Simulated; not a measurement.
Structure: YIn₃N₄, ordered on the wurtzite lattice (Cm) with 8 atoms a cell, at its r2SCAN minimum. It is monoclinic, Cm (No. 8); conventional cell a = 13.047 Å, b = 3.624 Å, c = 6.253 Å, β = 118.6°, 16.22 Å³ an atom. Around In lie 4 N at 2.17–2.21 Å; around In lie 4 N at 2.14–2.21 Å; around N lie 3 In at 2.17 Å and 1 Y at 2.25 Å; around N lie 4 In at 2.20–2.21 Å; around In lie 4 N at 2.16–2.20 Å; around Y lie 4 N at 2.21–2.26 Å; around N lie 2 In at 2.14–2.16 Å and 2 Y at 2.21 Å; around N lie 3 In at 2.17–2.18 Å and 1 Y at 2.26 Å.

```
In N Y
1.0
     6.52765   -1.81178   -0.07965
     6.52765    1.81178   -0.07965
    -2.93168    0.00000    5.52282
In N Y
3 4 1
Direct
  0.99838 0.99838 0.32800
  0.25221 0.25221 0.91582
  0.50384 0.50384 0.84007
  0.80886 0.80886 0.13359
  0.05907 0.05907 0.72380
  0.31515 0.31515 0.65624
  0.55781 0.55781 0.22743
  0.75468 0.75468 0.42505
```

4 runs of the program on this cell differ in the functional (and in the settings that go with it). Levels are in eV from each run's valence top; v1 is the last filled band, c1 the first empty one.

Run A, mean stress -1.2 GPa (compression positive):
```
point     v2     v1    c1    c2
    Γ  -0.08  -0.07  1.95  4.94
    C  -0.84  -0.48  5.87  5.93
   Y₂  -0.18  -0.15  4.13  4.70
   M₂  -0.02   0.00  4.74  4.85
    D  -0.63  -0.45  4.96  5.58
    A  -0.45  -0.26  4.44  4.98
```

Run B, mean stress -1.1 GPa (compression positive):
```
point     v2     v1    c1    c2
    Γ  -0.09  -0.08  1.31  4.23
    C  -0.83  -0.47  5.15  5.21
   Y₂  -0.19  -0.14  3.42  3.98
   M₂  -0.02   0.00  4.02  4.13
    D  -0.61  -0.44  4.25  4.86
    A  -0.44  -0.26  3.72  4.25
```

Run C, mean stress 0.0 GPa (compression positive):
```
point     v2     v1    c1    c2
    Γ  -0.12  -0.11  0.67  3.52
    C  -0.71  -0.40  4.43  4.48
   Y₂  -0.21  -0.14  2.68  3.26
   M₂  -0.01   0.00  3.28  3.39
    D  -0.53  -0.34  3.55  4.16
    A  -0.37  -0.27  3.01  3.51
```

Run D, mean stress +3.0 GPa (compression positive):
```
point     v2     v1    c1    c2
    Γ  -0.13  -0.12  0.38  3.09
    C  -0.69  -0.38  4.04  4.09
   Y₂  -0.22  -0.15  2.33  2.91
   M₂  -0.01   0.00  2.91  3.03
    D  -0.51  -0.31  3.15  3.73
    A  -0.35  -0.27  2.66  3.14
```

Question: Match the runs to PBE, r2SCAN, HSE06, PBE0.

Answer: A is PBE0, B is HSE06, C is r2SCAN, D is PBE. In order of the gap: PBE 0.38, r2SCAN 0.67, HSE06 1.31, PBE0 1.95 eV. The stress vanishes for r2SCAN, which relaxed the cell.

The calculation is spin-unpolarised, and the structure need not be a phase that has been made.

No spin-orbit coupling is included; it can move band edges with weight on the heavy atoms by tenths of an eV.

The program warns that its thresholds are loose for a hybrid's stress.

The meshes of the hybrids are coarse, so their gaps aren't converged to the digits shown.

Wall-clock times with 8 atoms in the input: PBE band structure, 31 s on 2 threads; r2SCAN single point, 51 s on 2 threads; PBE0 single point, 52 s on one NVIDIA H100 GPU, with 2 threads; HSE06 single point, 54 s on one NVIDIA H100 GPU, with 2 threads; PBE relaxation, 97 s on 2 threads; r2SCAN relaxation, 1.8 min on 2 threads. They ran on 2 threads of AMD EPYC 7R13 (Zen 3), plus one NVIDIA H100 GPU for 2 of the runs. Launch command of the longest: `dft run input.yaml --threads 2 --pin off --max-ram 20275MiB --backend cpu --events-out ev --progress --plain --runs-dir out`. The times give a sense of scale, and aren't a controlled comparison. The hosts were shared, and the program was a development build.
